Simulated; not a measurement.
SiRh: settings compared

Run with:

```bash
dft run input.yaml --threads 1 --pin off --max-ram 2560MiB --backend cpu --events-out ev --progress --plain --runs-dir out
```

Input:

```yaml
crystal:
  lattice:
    - [5.530439, 0.0, 0.0]
    - [0.0, 3.195077, 0.0]
    - [0.0, 0.0, 6.241893]
  atoms:
    - { symbol: Si, position: [0.19, 0.25, 0.57] }
    - { symbol: Si, position: [0.31, 0.75, 0.07] }
    - { symbol: Si, position: [0.69, 0.25, 0.93] }
    - { symbol: Si, position: [0.81, 0.75, 0.43] }
    - { symbol: Rh, position: [0.005, 0.25, 0.2] }
    - { symbol: Rh, position: [0.495, 0.75, 0.7] }
    - { symbol: Rh, position: [0.505, 0.25, 0.3] }
    - { symbol: Rh, position: [0.995, 0.75, 0.8] }
  symmetry: { tolerance: 0.0003 }
kpoints:
  mp_grid: { grid: [3, 6, 3], shift: [0, 0, 0] }
magnetization:
  spin_polarized: false
scf:
  occupations: { method: methfessel_paxton, width: 0.0138 }
hamiltonian:
  pseudopotentials: { kind: paw }
  xc: pbe
basis:
  ecutwfc: 420
output:
  forces: true
  stress: true
  eigenvalues: true
```

Origin of the cell: a known structure type with other elements, at an estimated volume, so it need not be a known compound.

Output of this run (shortened):

```
Pseudopotentials: kind: paw
Pseudopotential: Si, paw, valence charge 4, recommended cutoff 420 eV (normal), Si.paw
Pseudopotential: Rh, paw, valence charge 17, recommended cutoff 420 eV (normal), Rh.paw
Functional definition: PBE
  exchange = pbe_x(kappa = kappa, mu = beta*pi^2/3)
  correlation = pbe_c(beta = beta)
Crystal: 8 atoms, lattice volume = 110.295 Å³
Basis set: ecut = 420 eV, 2157 PW (Γ), exchange–correlation on 80×48×90 points (8 copies of the dense FFT grid, shifted against one another)
Bands: 51, of which v1, the nominal top of the filled ones, is band 42 counted from 1 (41 counted from 0)
Symmetry: 8 space group operations
Space group: Pnma (ITA 62), of the structure as read, at distance tolerance 1.4e-3 Å
k-points: 16 of 54
[… 4 lines left out …]
Initial density: superposition of atomic densities (neutral atoms: chi_scale 0, normalization atom), corrected by the library's trained network
Functional: x = pbe(κ = 0.804, μ = 0.219515), c = pbe(β = 0.066725)
SCF iter   1: F=—  HF=-28161.124783 eV  Δρ=5.53e-3  dr2=1.41e-2
SCF iter   2: F=—  HF=-28161.125684 eV  S|Δr|=    0.00e0  Δρ=2.70e-3  dr2=3.09e-3  defer=40
SCF iter   3: F=—  HF=-28161.125768 eV  S|Δr|=    0.00e0  Δρ=4.45e-4  dr2=1.71e-4  defer=24
SCF iter   4: F=—  HF=-28161.125764 eV  S|Δr|=    0.00e0  Δρ=1.06e-4  dr2=9.15e-6  defer=24
SCF iter   5: F=—  HF=-28161.125772 eV  S|Δr|=    0.00e0  Δρ=1.98e-5  dr2=2.60e-7  defer=24
SCF iter   6: F=-28161.125772 eV  HF=-28161.125772 eV  S|Δr|=    0.00e0  Δρ=4.26e-6  dr2=1.44e-8
SCF 1 converged in 6 iterations: F = -28161.125772 eV  dr2 = 1.44e-8
SCF converged after 6 iterations
Stability not checked: this state was not tested for a lower state beside it, because cold or Methfessel-Paxton smearing, or corrected tetrahedra, fill the levels in a way that the test cannot read (fill_not_monotonic; […]
Free energy (F): -28161.125772 eV
Harris-Foulkes:  -28161.125772 eV  (|F-HF|=5.60e-10)
Internal energy: -28161.126006 eV  (E = F + TS)
E sigma→0 (E₀):  -28161.125831 eV
Entropy (-TS):   0.000234 eV (0.029 meV/atom)
Fermi energy:    16.246487 eV
--- Per-component energies (eV) ---
  E_band       = -574.832510
  E_kinetic    = 2478.726672
  E_local      = -8825.639354  (includes V_loc(G=0)·N_el)
  E_nonlocal   = 1516.632235
  E_hartree    = 3333.827232
  E_xc         = -1118.684693
  E_vxc        = -1315.347310  (∫ρ·V_xc dr)
  E_paw        = -16399.832531  (= ΣΔE_a)
  E_vpaw       = -1096.861044  (= ΣTr[D̂ρ^β])
  E_aug_tail   = 0.003586  (compensation charges beyond the density's cutoff)
  E_ewald      = -9146.159154
  E_smearing   = 0.000234  (= −TS)
  Σ components = -28161.125772   (vs F -28161.125772, Δ=0.00e0)
--- Forces (eV/Å), atoms counted from 1 ---
  atom   1  Si    -0.524812     0.000000    -0.463555
[… 2 lines left out …]
  atom   4  Si     0.524812     0.000000     0.463555
  atom   5  Rh    -0.116841     0.000000     0.174012
  atom   6  Rh     0.116841     0.000000     0.174012
  atom   7  Rh    -0.116841     0.000000    -0.174012
  atom   8  Rh     0.116841     0.000000    -0.174012
  max |Σ_I F_I| component: 1.94e-16 eV/Å
--- Stress (GPa, compression-positive) ---
        3.948487       0.000000       0.000000
        0.000000       5.340541       0.000000
        0.000000       0.000000       4.570642
  P = ⅓ Tr σ = 4.6199 GPa (46.199 kbar)
```

The same input was run again with these changes:

1. `kpoints.mp_grid.shift` [0, 0, 0] → [0.5, 0.5, 0.5]; `hamiltonian.dispersion` default → d3bjatm
2. `hamiltonian.pseudopotentials` { kind: paw } → { kind: nc, accuracy: standard }; `scf.n_extra_bands` default → 32
3. `scf.occupations.width` 0.0138 → default; `scf.occupations.method` methfessel_paxton → tetrahedron_uncorrected; `crystal.symmetry` { tolerance: 0.0003 } → { detect: false }
4. `crystal.lattice` scaled; `scf.max_iter` default → 50

| run | end | SCF iterations | P (GPa) | max force component (eV/Å) | moment (μB) | ΔE(σ→0) (meV/atom) |
| --- | --- | --- | --- | --- | --- | --- |
| base | converged | 6 | 4.62 | 0.525 | – | 0 |
| 1 | converged | 6 | -0.74 | 0.602 | – | – |
| 2 | converged | 8 | 2.18 | 0.583 | – | – |
| 3 | converged | 10 | 4.75 | 0.651 | – | 9.50 |
| 4 | converged | 17 | -2.68 | 0.183 | – | – |

Energies are compared only where functional, datasets, charge and starting cell are the same.

Not properties of the system: run 4 (a lattice typed in bohr).

Caveats of the base run: no moments, though an odd count or open d shells may carry them; the k mesh is coarse if the cell is a metal.

Run 2: the cutoff lies below the datasets' advice.

The base run ran for 4.4 s on 1 thread of Intel(R) Xeon(R) Platinum 8259CL CPU @ 2.50GHz (Skylake/Cascade Lake) (shared host), peak memory 0.45 GiB, from the program's own first density.
